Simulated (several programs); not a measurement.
**What each method gives for MoOSe (Janus 2H monolayer)**

MoOSe as a Janus 2H monolayer, relaxed with r2SCAN in the unnamed code, was computed with several methods. The sheet's in-plane cell has a = 3.058 Å, b = 3.058 Å (γ = 120.0°), and its outermost atoms lie 2.86 Å apart along the normal. Around Mo lie 3 O at 2.08 Å and 3 Se at 2.49 Å; around O lie 3 Mo at 2.08 Å; around Se lie 3 Mo at 2.49 Å. Computed, not measured; no magnetism was allowed, and whether the structure is a known phase isn't checked.

```
CELL_PARAMETERS angstrom
3.05772 0.00000 0.00000
-1.52886 2.64806 0.00000
0.00000 0.00000 30.15497
ATOMIC_POSITIONS crystal
Mo 0.33333 0.66667 0.30567
O 0.66667 0.33333 0.34223
Se 0.66667 0.33333 0.24748
```
Periodic in the plane only; c spans the vacuum.

Gaps and times are for a single point on this cell. Times are rough, from shared hosts (AMD EPYC 7R13 Processor; Arm Neoverse V1; NVIDIA H100 80GB HBM3), and each method has its own mesh and cell size. PM6 (MOPAC), PM7 (MOPAC), GFN1-xTB (tblite), GFN2-xTB (tblite) treat a cluster of cells at its zone centre, which samples few k points: where these miss a band edge, the gap comes out too large for that reason alone. Gaps from k meshes are read at a limited set of points (mesh, symmetry points, PBE's band edges), so each method's own least gap may be somewhat smaller. xTB and the PM methods were fitted mostly to molecules, and can miss a solid's gap by electronvolts. Minimal bases can be far off for gaps. Times of the plane-wave ladder aren't listed, since it ran on unlike processors and cards. GLLB-SC's gap includes the derivative discontinuity. d marks a direct gap, i an indirect one (no mark: not told apart), a dash a value that wasn't computed or didn't pass its checks.

```
                              method              kind  gap (eV)  atoms computed  processor time
                   GFN1-xTB (tblite)     tight binding      1.37         cluster               –
                   GFN2-xTB (tblite)     tight binding      1.12         cluster               –
light PBE (260 eV and a coarse mesh)  light plane-wave    0.76 i               3             4 s
                         PM7 (MOPAC)    semi-empirical      2.29         cluster               –
                             PBE+SOC         semilocal    0.77 i               3               –
                                 LDA         semilocal    0.77 i               3               –
                                 PBE         semilocal    0.79 i               3               –
              PBE/single zeta (GPAW)       small basis    0.24 i               3               –
                                PBE0            hybrid    2.00 i               3               –
                               HSE06            hybrid    1.32 i               3               –
                           HSE06+SOC            hybrid    1.29 i               3               –
                              r2SCAN         semilocal    0.87 i               3               –
                      GLLB-SC (GPAW)   model potential      1.29               3               –
                             r2SCAN0            hybrid    2.08 i               3               –
                        Hartree-Fock    exact exchange    6.17 i               3               –
                         PM6 (MOPAC)    semi-empirical      3.40         cluster               –
```

Against HSE06 (1.32 eV) and with closed or daggered gaps left aside, the nearest gap at the points sampled is that of GLLB-SC (GPAW) (-0.03 eV) and the farthest that of Hartree-Fock (+4.85 eV). HSE06 is only a yardstick of convenience, and nearness to it can be luck.

Only the rows marked +SOC include spin-orbit coupling.
